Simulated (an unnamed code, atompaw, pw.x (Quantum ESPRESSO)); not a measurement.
## Ti (Z = 22): does the PAW (atompaw) potential hold in the solid?

titanium (Ti), PAW, made with atompaw 4.2.0.5 (PBE, scalar-relativistic). Core [Ne], reference 3s2 3p6 3d2 4s2 4p0. Waves: 3s (bound): rc 1.60 bohr; 4s (bound): rc 2.35 bohr; 3p (bound): rc 1.35 bohr; 4p (bound, empty): rc 2.15 bohr; 3d (bound): rc 2.35 bohr; 3d channel at 1.45 Ry: rc 2.35 bohr. Local part: troulliermartins scheme with l = 3 at 0 Ry, radius 1.90 bohr. Core correction: smooth core density matched at 2.25 bohr. Augmentation charge: besselshape compensation charge, radius 2.10 bohr; PAW radius 2.35 bohr; waves and projectors: modrrkj vanderbiltortho.

Crystal test: bcc Ti in pw.x 7.5, no spin, 14³ k-points, Fermi–Dirac smearing 0.01 Ry, cutoffs 85/850 Ry. The reference is all-electron LAPW (unnamed code) with the same functional, mesh and smearing; V0 and B0 come from Birch–Murnaghan fits to the pressures at five volumes. Errors are pseudo minus all-electron; Δ is the rms difference of the E(V) curves that follow from these fits, minima aligned, over ±6 % about the mean V0. Mesh and smearing are coarse, so the numbers serve the comparison and aren't converged zero-temperature values; the lattice is a test structure that the element need not adopt.

```tsv
V (Å³/atom)	P all-electron (GPa)	P pseudo (GPa)
16.476	6.10	13.53
16.909	3.01	10.03
17.343	0.23	6.88
17.777	-2.25	3.98
18.210	-4.47	1.42
```

All-electron: a0 = 3.264 Å (V0 = 17.38 Å³/atom), B0 = 104.1 GPa.

Pseudopotential: mean pressure error (GPa): +6.65. The pressure does not cross zero within the volumes sampled, so no fit is given. This is a poor potential for the solid.

**Question.** At the middle volume, how do free energy and pressure move when the wave cutoff is lowered (ecutrho held at 850 Ry)?

**Answer.**

```json
{"cutoff (Ry)": "38", "shift of F (meV/atom)": "+76.2", "shift of P (GPa)": "-0.85"}
{"cutoff (Ry)": "51", "shift of F (meV/atom)": "+48.7", "shift of P (GPa)": "-1.22"}
{"cutoff (Ry)": "68", "shift of F (meV/atom)": "+2.3", "shift of P (GPa)": "-0.22"}
```

The run at the middle volume (104 k-points, 7 iterations) took about 30 s on one core of a shared host (Intel(R) Xeon(R) Platinum 8259CL CPU @ 2.50GHz, 96 threads, 755 GiB, load 51).
